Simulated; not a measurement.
System: AlPtAu (cadmium iodide prototype, strained and with displaced atoms), 3 atoms in the cell.

Theory: PBE, all-electron LAPW, point nucleus.

k-mesh 3×3×1 Γ-centred; Fermi–Dirac smearing of 0.15 eV; no spin polarisation; no spin–orbit coupling.

```
Al Au Pt
1.0
     3.30336    0.07159   -0.06550
    -1.58968    3.04111    0.05478
    -0.10697    0.04154    5.36352
Al Au Pt
1 1 1
Direct
  0.46610 0.26416 0.31038
  0.75501 0.90298 0.56015
  0.11573 0.58121 0.05659
```

(1) Is the cell under compression or tension, and by how much?

(2) Which atom feels the largest force? Give all forces.

Answers

(1) The pressure is 15.82 GPa, so at these settings the cell is compressed and would expand.

(2) Au2, 4.164 eV/Å.

```csv
atom,Fx (eV/Å),Fy (eV/Å),Fz (eV/Å)
Al1,-0.757,-0.563,-2.085
Au2,1.295,-0.289,3.947
Pt3,-0.538,0.852,-1.862
```

The k-mesh is coarse, so these values belong to this mesh and can lie far from the converged ones. The elements were drawn onto a prototype; most such cells aren't known phases.
